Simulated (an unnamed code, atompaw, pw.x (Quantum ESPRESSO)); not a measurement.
## lanthanum: does the PAW (atompaw) potential hold in the solid?

```json
{
 "Element": "lanthanum",
 "Generator": "atompaw 4.2.0.5",
 "Type": "PAW",
 "Functional": "LDA (PW92)",
 "Relativity": "scalar-relativistic",
 "Frozen core": "[Kr] 4d10",
 "Valence charge": "11",
 "Reference configuration": "4f0 5s2 5p6 5d1 6s2 6p0",
 "Partial waves": "5s (bound): rc 2.40 bohr; 6s (bound): rc 2.85 bohr; 5p (bound): rc 2.90 bohr; 6p (bound, empty): rc 3.00 bohr; 5d (bound): rc 3.00 bohr; 5d channel at 0.7 Ry: rc 3.00 bohr; 4f (bound, empty): rc 1.10 bohr; 4f channel at 0.15 Ry: rc 1.10 bohr",
 "Local potential": "ultrasoft scheme with l = 4 at 0 Ry, radius 2.80 bohr",
 "Core correction": "smooth core density matched at 1.85 bohr",
 "Augmentation charge": "sinc compensation charge, radius 2.70 bohr; PAW radius 3.00 bohr; waves and projectors: custom polynom vanderbiltortho"
}
```

Atomic tests: cutoffs needed: 10 Ry and 18 Ry (the cutoffs (Ry, on a coarse ladder) from which the occupation-weighted sum of valence levels, in a spherical-Bessel basis at the reference potential, stays within 10 and 1 mRy of its value at 400 Ry) The cutoffs count occupied waves only; the empty 4f level needs 100 Ry at the loose tolerance.; ghost test: no extra level below or beside the all-electron valence levels (s, p, d, f tested) (spherical-Bessel basis up to 400 Ry, 20 bohr box); lowest eigenvalue of the overlap operator: 0.51 (s channel).

Crystal test: bcc La in pw.x 7.5, no spin, 11³ k-points, Fermi–Dirac smearing 0.01 Ry, cutoffs 40/400 Ry. The reference is all-electron LAPW (unnamed code) with the same functional, mesh and smearing; V0 and B0 come from Birch–Murnaghan fits to the pressures at five volumes. Errors are pseudo minus all-electron; Δ is the rms difference of the E(V) curves that follow from these fits, minima aligned, over ±6 % about the mean V0. Mesh and smearing are coarse, so the numbers serve the comparison and aren't converged zero-temperature values; the lattice is a test structure that the element need not adopt.

| V (Å³/atom) | P all-electron (GPa) | P pseudo (GPa) |
| --- | --- | --- |
| 31.685 | 1.53 | 3.41 |
| 32.519 | 0.71 | 2.37 |
| 33.353 | -0.04 | 1.43 |
| 34.187 | -0.73 | 0.58 |
| 35.021 | -1.37 | -0.20 |

All-electron: a0 = 4.054 Å (V0 = 33.31 Å³/atom), B0 = 29.0 GPa.

Pseudopotential: mean pressure error (GPa): +1.50; a0 (Å): 4.113; a0 error (%): +1.47; B0 error (%): +8.9; Δ (meV/atom): 10.0. This is a poor potential for the solid.

Question: At the middle volume, how do free energy and pressure move when the wave cutoff is lowered (ecutrho held at 400 Ry)?

Answer:

| cutoff (Ry) | shift of F (meV/atom) | shift of P (GPa) |
| --- | --- | --- |
| 18 | +28.6 | +0.46 |
| 24 | +21.1 | +0.40 |
| 32 | +11.2 | +0.28 |

The run at the middle volume (56 k-points, 7 iterations) took about 17 s on one core of a shared host (Intel(R) Xeon(R) 6975P-C, 192 threads, 1488 GiB, load 84).
